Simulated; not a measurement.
**Structure search for HfHBr₃**

Computed with DFT PBE, scalar-relativistic, plane waves, PAW. Settings: cutoff 420 eV, Γ-centred meshes spaced at most about 0.3 Å⁻¹, and about 0.25 Å⁻¹ or finer for metals (2π included), Gaussian smearing. No spin polarisation.

Formation energies are uncorrected and refer to the elements' standard structures at the same level (H₂ as a molecule). The references include crystalline Br.

These are static total energies at zero pressure. Larger cells and other orderings weren't all tried, so the list isn't exhaustive. No dispersion correction is applied, so the spacing and binding between layers, chains or molecules are poorly described (R3m, Amm2, P4mm), and this can change margins and order among such cells. Spin–orbit coupling, which can matter for Hf, is left out. Kohn–Sham gaps at this level usually fall short of measured ones. The reference form of Br is held partly by dispersion forces, which this level lacks. With hydrogen, zero-point motion can shift formation energies by some tens of meV/atom.

Invented guesses were relaxed alike, and ends that match in structure were merged. ΔE counts from the first row. Coordination counts Br or H atoms around Hf (for each partner element, those within 1.25 times its shortest distance or 1.15 times the sum of covalent radii, where it is the nearest in units of that sum or under 1.3). The ends were matched against large subsets of the Crystallography Open Database and the Materials Project, so a missing match doesn't prove that a structure is unreported.

```
#                           reached from               type and space group  atoms  Å³/atom  coordination  ΔE (meV/atom)  gap on mesh (eV)  in databases
1                        KNO3 type (R3m)                      R3m (No. 160)      5     64.2          Hf 4              0              4.32      no match
2  SrNiO3 type (C2), changed on relaxing                      Amm2 (No. 38)      5     35.4          Hf 7             50              1.42      no match
3                   CsCdBr3 type (Pm-3m)  cubic perovskite, Pm-3m (No. 221)      5     28.7          Hf 6            638              0.00      no match
4                     SrZrO3 type (P4mm)                      P4mm (No. 99)      5     42.6          Hf 4            755              0.00      no match
5                    Nd3SnN type (Pm-3m)  cubic perovskite, Pm-3m (No. 221)      5     19.3         Hf 12           1308              0.00      no match
```

The lowest: Space group R3m (No. 160), trigonal, a = 8.845 Å, c = 14.215 Å. Hf has 1 H at 1.82 Å and 3 Br at 2.46 Å; H is surrounded by 1 Hf at 1.82 Å; around Br lies 1 Hf at 2.46 Å. Its energy over the elements is −0.924 eV/atom. It lies below the elements, which doesn't yet make it stable against other compounds or structures. An observed structure of this formula, if there is one, may be missing.

Space group R3m:H (No. 160). a = 8.845 Å, b = 8.845 Å, c = 14.215 Å, α = 90.00°, β = 90.00°, γ = 120.00°
```json
{"atom": "Hf", "site": "3a", "symmetry": "3m", "x": "0.3333", "y": "0.6667", "z": "0.4132"}
{"atom": "H", "site": "3a", "symmetry": "3m", "x": "0.3333", "y": "0.6667", "z": "0.2854"}
{"atom": "Br", "site": "9b", "symmetry": ".m", "x": "0.5111", "y": "0.4889", "z": "0.1229"}
```

The second: Space group Amm2 (No. 38), orthorhombic, a = 3.417 Å, b = 10.186 Å, c = 10.168 Å. Around Hf lie 2 H at 2.04 Å, 1 Br at 2.49 Å and 4 Br at 2.76 Å; H is surrounded by 2 Hf at 2.04 Å and 2 Br at 2.52 Å; Br on a site of symmetry m has 1 H at 2.52 Å and 2 Hf at 2.76 Å; around Br on a site of symmetry mm2 lies 1 Hf at 2.49 Å. Counting Br or H atoms around Hf, the first has Hf 4 and the second has Hf 7. Cells relaxed within their symmetry can be saddle points. Some structure types and database cells were kept out of the candidates from the start, so a known form may be missing.
